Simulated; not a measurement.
# F started in the widest void in rocksalt SrO, 65 atoms, charge 0

All numbers come from an electronic-structure code (PAW, plane waves, no spin–orbit coupling) at the single k point (¼, ¼, ¼) without its symmetry partners. The atoms were relaxed with PBEsol in a fixed cell; other functionals are single points on those atoms unless said otherwise. The valence top and gap of the host come from its small cell on a dense mesh, with the band extrema sought between the mesh points, lined up by the mean potential, PBEsol gap 3.20 eV, r²SCAN gap 3.79 eV.

Cell: a = 10.245 Å, b = 10.245 Å, c = 10.245 Å, α = 90.00°, β = 90.00°, γ = 90.00°.

Nearest atoms after relaxation, from the placed atom (for vacancies from the middle of the vacant sites): Sr at 2.26 Å, Sr at 2.27 Å, Sr at 2.27 Å, Sr at 2.35 Å, O at 2.41 Å, O at 2.54 Å, O at 2.54 Å, O at 2.57 Å.

Chemical potentials μ are those of reference phases of the elements at zero temperature by the same functional (the usual solids, diamond for C, grey Sn, and the molecules H2, N2, O2, F2, Cl2, Br2 and S8).

```tsv
functional	E(defect) − E(host) − Σ nμ + q·E_VBM (eV)	monopole (eV)	alignment (eV)	formation energy at E_F = VBM (eV)	moment (μB)	wall time, shared host
PBEsol	-0.71	0.00	0.00	-0.71	1.0	8.2 s on NVIDIA GB200 (relaxation)
```

(1) Estimate the formation energy and moment that r²SCAN gives on these atoms.

r²SCAN one-electron levels near the gap (the ten most localised at most), from the host's valence top:

```tsv
level (eV)	spin	filling	atoms sharing it	element of the atom with most weight
-0.26	down	1.00	14.3	O
-0.18	up	1.00	12.3	O
-0.17	up	1.00	8.7	O
-0.16	down	1.00	10.7	O
-0.14	down	1.00	8.3	O
-0.13	up	1.00	3.0	O
-0.10	down	1.00	8.8	O
-0.02	down	1.00	2.7	O
0.02	down	0.95	5.4	O
0.08	down	0.05	6.0	O
```

The charge may sit partly in a band of the host, at the cell's one k point and not at the band edge; then the formation energy is too high and the charge correction doesn't apply as it stands.

All elements are taken at their own reference at once; growth conditions shift these energies, within the limits that competing phases set.

One k point and a cell of this size can leave errors of several tenths of an eV in such numbers.

## Answers

(1) -0.63 eV at E_F = VBM, moment 1.0 μB.
